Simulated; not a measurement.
Input

```yaml
crystal:
  lattice:
    - [4.7773408999, 0.0, 0.0]
    - [-2.3886704499, 4.1372985818, 0.0]
    - [0.0, 0.0, 2.7820315507]
  atoms:
    - { symbol: As, position: [1.0, 0.0, 0.0] }
    - { symbol: As, position: [0.3333333333, 0.6666666667, 0.5] }
    - { symbol: As, position: [0.6666666667, 0.3333333333, 0.5] }
hamiltonian:
  xc: pbesol
  pseudopotentials:
    kind: paw
    paw:
      As: "pseudopotentials/As.paw"
basis:
  ecutwfc: 420
  fft_grid_basis: typed
kpoints:
  mp_grid: { grid: [10, 10, 15], shift: [0, 0, 0] }
magnetization:
  spin_polarized: false
scf:
  occupations: { method: fermi_dirac, width: 0.1 }
```

Terminal output

```
Warning: the record states the generating functional pbe (its physics header spells it `PBE`), which answers neither for hamiltonian.xc's functional nor for the pbesol family's — results may be inconsistent (PPs are generated against a specific XC)
Engine: dft, aarch64-unknown-linux-gnu
Pseudopotentials: kind: paw
Pseudopotential: As, paw, valence charge 15, recommended cutoff 420 eV (normal) 
Functional definition: PBEsol
  exchange = pbesol_x
  correlation = pbesol_c
Crystal: 3 atoms, lattice volume = 54.988 Å³
Basis set: ecut = 420 eV, 1047 PW (Γ)
Bands: 27, of which v1, the nominal top of the filled ones, is band 23 counted from 1 (22 counted from 0)
Symmetry: 24 space group operations
Space group: P6/mmm (ITA 191), of the structure as read, at distance tolerance 3.8e-5 Å
k-points: 112 of 1500
Non-local potential: As, projectors of the file, l = 0: 2, l = 1: 2, l = 2: 3, l = 3: 1
PAW form: soft (Blöchl's): semilocal exchange-correlation on the pseudo side does not see the compensation charge
PAW frozen core: As, regenerated for the run's functional, and the local potential with it (the file was generated under x = pbe(κ = 0.804, μ = 0.2195149727645171), c = pbe(β = 0.06672455060314922))
PAW one-centre angular grid: As, 590 points (default); XC on 64 Gauss nodes
Initial density: superposition of atomic densities (neutral atoms: chi_scale 0, normalization atom), corrected by the library's trained network
Initial wavefunctions: pseudopotential atomic-orbital guess
Functional: x = pbesol(κ = 0.804, μ = 0.12345679012345678), c = pbesol(β = 0.046)
SCF iter   1: F=—  HF=-14437.936869 eV  |F-HF|=—  |Δ(HF+E_count)|=         —  Δρ=2.12e-3  dr2=2.52e-3  ethr=1.77e-3  ⟨swp⟩=5.3  Hψ=11424  notcnv=0
SCF iter   2: F=—  HF=-14437.935951 eV  |F-HF|=—  |Δ(HF+E_count)|=   9.18e-4  Δρ=1.20e-3  dr2=6.68e-4  ethr=5.61e-6  ⟨swp⟩=2.2  Hψ=6065  notcnv=0
SCF iter   3: F=—  HF=-14437.936026 eV  |F-HF|=—  |Δ(HF+E_count)|=   7.48e-5  Δρ=5.59e-4  dr2=1.39e-4  ethr=1.49e-6  ⟨swp⟩=1.1  Hψ=3040  notcnv=0
SCF iter   4: F=—  HF=-14437.936047 eV  |F-HF|=—  |Δ(HF+E_count)|=   2.07e-5  Δρ=8.28e-5  dr2=2.16e-6  ethr=3.08e-7  ⟨swp⟩=2.0  Hψ=3469  notcnv=0
SCF iter   5: F=—  HF=-14437.936047 eV  |F-HF|=—  |Δ(HF+E_count)|=   6.77e-7  Δρ=2.21e-5  dr2=1.96e-7  ethr=4.80e-9  ⟨swp⟩=2.0  Hψ=4495  notcnv=0
SCF iter   6: F=-14437.936047 eV  HF=-14437.936047 eV  |F-HF|=6.06e-9  |Δ(HF+E_count)|=   1.65e-7  Δρ=7.20e-6  dr2=2.20e-8  ethr=2.22e-10  ⟨swp⟩=3.0  Hψ=8154  notcnv=0
SCF 1 converged in 6 iterations: F = -14437.936047 eV  dr2 = 2.20e-8
SCF converged after 6 iterations
Free energy (F): -14437.936047 eV
Harris-Foulkes:  -14437.936047 eV  (|F-HF|=6.06e-9)
Internal energy: -14437.884742 eV  (E = F + TS)
E sigma→0 (E₀):  -14437.910395 eV
Entropy (-TS):   -0.051305 eV (-17.102 meV/atom)
Fermi energy:    12.958753 eV
--- Per-component energies (eV) ---
  E_band       = -594.788306
  E_kinetic    = 308.110446
  E_local      = -4273.039297  (includes V_loc(G=0)·N_el)
  E_nonlocal   = -2005.913489
  E_hartree    = 2458.578337
  E_xc         = -237.226047
  E_vxc        = -239.018211  (∫ρ·V_xc dr)
  E_paw        = -5376.042643  (= ΣΔE_a)
  E_vpaw       = 697.909635  (= ΣTr[D̂ρ^β])
  E_aug_tail   = 0.000018  (compensation charges beyond the density's cutoff)
  E_ewald      = -5315.251354
  E_core_change = 2.899286  (= ΣΔE_core)
  E_smearing   = -0.051305  (= −TS)
  E_closure    = 0.000000  (closes the sum)
  Σ components = -14437.936047   (vs F -14437.936047, Δ=0.00e0)
```

Cost: the run behind this (3 atoms in its input) took 5.3 s (wall time) on 2 threads (processor not recorded). The program was a development build.
